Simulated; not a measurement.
Method: DFT PBE, scalar-relativistic, plane waves, PAW. All cells share a 420 eV cutoff and Γ-centred k meshes spaced at most about 0.3 Å⁻¹ (about 0.25 or finer for metals, 2π included). No spin polarisation.

All energies are static (0 K, no zero-point motion).

Two relaxed structures of SnTe3As:

A.

```yaml
crystal:
  lattice:
    - [6.08199, 0.00000, 0.00000]
    - [0.00000, 6.08199, 0.00000]
    - [0.00000, 0.00000, 5.34977]
  atoms:
    - { symbol: Sn, position: [0.00000, 0.00000, 0.50000] }
    - { symbol: Te, position: [0.50000, 0.50000, 0.50000] }
    - { symbol: Te, position: [0.00000, 0.50000, 0.50000] }
    - { symbol: Te, position: [0.50000, 0.00000, 0.50000] }
    - { symbol: As, position: [0.00000, 0.00000, 0.00000] }
```

B.

```yaml
crystal:
  lattice:
    - [5.41823, 0.00000, 0.00000]
    - [0.00000, 5.41823, 0.00000]
    - [0.00000, 0.00000, 6.11038]
  atoms:
    - { symbol: Sn, position: [0.50000, 0.50000, 0.86063] }
    - { symbol: Te, position: [0.50000, 0.00000, 0.11834] }
    - { symbol: Te, position: [0.00000, 0.50000, 0.11834] }
    - { symbol: Te, position: [0.00000, 0.00000, 0.54605] }
    - { symbol: As, position: [0.00000, 0.00000, 0.96483] }
```

Problem. Which would you expect to be lower, and how large is the difference?

Solution. B is lower, by 293 meV/atom. A has space group P4/mmm (No. 123), 39.6 Å³/atom and no gap on its mesh; B has space group P4mm (No. 99), 35.9 Å³/atom and no gap. Counting Sn or Te atoms around As (for each partner element, those within 1.25 times its shortest distance or 1.15 times the sum of covalent radii, where it is the nearest in units of that sum or under 1.3), A has As 2 and B has As 5. Even the lower one lies +0.12 eV/atom against the reference forms of the elements (uncorrected), so neither is stable at this level. In A, around Sn lie 2 As at 2.67 Å and 4 Te at 3.04 Å; around Te on a site of symmetry 4/mmm lie 4 Te at 3.04 Å; As is surrounded by 2 Sn at 2.67 Å; 1 more site not described. In B, Sn is surrounded by 4 Te at 3.13 Å; Te on a site of symmetry 2mm is surrounded by 2 As at 2.87 Å and 2 Sn at 3.13 Å; around As lie 1 Te at 2.56 Å and 4 Te at 2.87 Å; 1 more site not described. Both come from invented guesses.

Weakly bound directions are ill-defined at this level, which has no dispersion term (P4mm), and this can change margins and order among such cells. These runs have no spin–orbit coupling, which can matter for Te. In P4/mmm, P4mm an odd number of electrons in the primitive cell allows no gap without spin; a larger cell or a magnetic state could open one. Cells relaxed within their symmetry can be saddle points.
